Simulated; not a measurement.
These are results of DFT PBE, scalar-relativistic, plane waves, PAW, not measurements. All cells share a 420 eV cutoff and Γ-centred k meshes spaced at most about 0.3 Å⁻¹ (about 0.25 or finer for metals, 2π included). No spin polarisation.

Temperature and zero-point effects are left out.

Problem. Which of these relaxed structures of Be2Si is the lowest in energy?
A.

```
CELL_PARAMETERS angstrom
2.38584 0.00000 0.00000
0.00000 2.38584 0.00000
0.00000 0.00000 6.77554
ATOMIC_POSITIONS crystal
Be 0.50000 0.50000 0.15664
Be 0.50000 0.50000 0.84336
Si 0.50000 0.50000 0.50000
```

B.

```
CELL_PARAMETERS angstrom
-1.75373 1.75373 5.47665
1.75373 -1.75373 5.47665
1.75373 1.75373 -5.47665
ATOMIC_POSITIONS crystal
Be 0.40838 0.40838 0.00000
Be 0.15838 0.65838 0.50000
Be 0.34162 0.84162 0.50000
Be 0.59162 0.59162 0.00000
Si 0.00000 0.00000 0.00000
Si 0.75000 0.25000 0.50000
```

C.

```
CELL_PARAMETERS angstrom
0.00000 2.64188 2.64188
2.64188 0.00000 2.64188
2.64188 2.64188 0.00000
ATOMIC_POSITIONS crystal
Be 0.75000 0.75000 0.75000
Be 0.25000 0.25000 0.25000
Si 0.00000 0.00000 0.00000
```

Solution. C. The next of these, B, lies 0.41 eV/atom higher. Forms: C anti-fluorite type, Fm-3m; B ThSi2 type, I4_1/amd; A P4/mmm. Counting Si atoms around Be (those within 1.25 times the shortest such distance or 1.15 times the sum of covalent radii; the shortest distance is added where it exceeds 1.18 times the sum of covalent radii): C has Be 4; B has Be 6 from 2.5 Å; A has Be 1. A holds Si–Si nets (shortest 2.39 Å) (bonds between like non-metal atoms; other contacts aren't counted). Origin: A and B, invented; C, invented, matching a Materials Project cell. The lowest form computed is the arrangement of C in a distorted form (C2/m), 6 meV/atom below it. Even the lowest of the cells shown lies +0.24 eV/atom against the elements.

Cells relaxed within their symmetry can be saddle points. Some candidate types were left out of the draw beforehand, so a known form may be missing.
